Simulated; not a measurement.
## CsCl-type YbAg

Computed with an electronic-structure code (plane waves, PAW, 500 eV cutoff): r²SCAN, scalar-relativistic, no spin polarisation, Γ-centred 10×10×10 mesh, 0.05 eV Gaussian smearing; PAW files: the program's generated set soft_2.

```
CELL_PARAMETERS angstrom
3.61561 0.00000 0.00000
0.00000 3.61561 0.00000
0.00000 0.00000 3.61561
ATOMIC_POSITIONS crystal
Yb 0.00000 0.00000 0.00000
Ag 0.50000 0.50000 0.50000
```

The start was a prototype's sites filled with these elements; the Crystallography Open Database holds the compound in this structure.

The cell is relaxed to zero pressure at this level.

The cell has space group Pm-3m (read at 0.01 Å). In it the stress is 0.02, 0.02, 0.02, 0.00, 0.00, 0.00 GPa and the largest force component 0.000 eV/Å. Each change below starts from this cell, without further relaxation. Stress is in GPa, positive in compression, in the order xx, yy, zz, yz, xz, xy; energies are counted from the cell above and are free energies with the smearing's entropy, which match forces and stress in a metal.

Task: What happens when atom 1 (Yb) is moved by 0.02 Å along z?

Result: The energy changes by 0.6 meV per cell, and the force on it along the shift is -0.055 eV/Å (−F/u = 2.76 eV/Å²). Stress: 0.02, 0.02, 0.02, 0.00, 0.00, 0.00.
```
atom  Fx (eV/Å)     Fy      Fz
 Yb1      0.000  0.000  -0.055
 Ag2      0.000  0.000   0.055
```

Task: A single strain component, atoms carried along, gave the stress 0.85, 0.44, 0.44, 0.00, 0.00, 0.00. Which component, and about how large?

Result: An engineering strain of -1 % in xx; the energy changes by 1.3 meV per cell.

Task: All atoms and the cell are disturbed at random:
```xyz
2
Lattice="3.5965 -0.0480 -0.0186 -0.0480 3.6241 -0.0132 -0.0186 -0.0132 3.6622" Properties=species:S:1:pos:R:3 pbc="T T T"
Yb    0.0140   -0.0017   -0.0128
Ag    1.7510    1.7831    1.8280
```
Give the energy change, the stress and the forces.

Result: 7.4 meV per cell; stress -0.09, -0.41, -0.83, 0.25, 0.31, 0.79 GPa.
| atom | Fx (eV/Å) | Fy | Fz |
| --- | --- | --- | --- |
| Yb1 | -0.070 | 0.003 | 0.066 |
| Ag2 | 0.070 | -0.003 | -0.066 |

Without a U the 4f levels of Yb lie too near the Fermi level, so their share of the states there, and what hangs on it, is overstated. These numbers lack spin–orbit coupling. Spin polarisation wasn't allowed in this run, so with an open shell this may not be the ground state. The relaxed cell is 5 % smaller in volume than the cell of this structure in the Crystallography Open Database (24.89 Å³/atom, 1966).

The relaxed CsCl cell resists both the relative displacement of Yb and Ag and the strains tried. Displacing Yb leaves the stress unchanged because both atoms sit at inversion centres, so sublattice shift and homogeneous strain don't couple to first order.

Compression along one axis raises the axial stress to 0.85 GPa and the transverse stress to only 0.44 GPa, so the lattice also withstands volume-conserving tetragonal shear. Together with the shear stresses of the random distortion, this suggests that tetragonal shear is the softer kind, as is common in CsCl-type metals, and that the Cauchy pressure is positive, as expected for largely non-directional metallic bonding.

The contracted volume probably reflects 4f admixture into the bonding states, which partly empties the shell that is filled in divalent Yb and pulls the ion towards its smaller trivalent size. The elastic response may then be somewhat too stiff. Stability against zone-boundary phonons, which double the cell, remains untested.

Timing: 4 timed runs behind this (r2SCAN single point; inputs of 2 atoms) took 15 s to 2.1 min of wall time each, on 2 threads of Arm Neoverse V2. Launch command: `dft run input.yaml --threads 2 --pin off --max-ram 2662MiB --backend cpu --events-out ev --progress --plain --runs-dir out`. The hosts were shared, and the program was a development build.
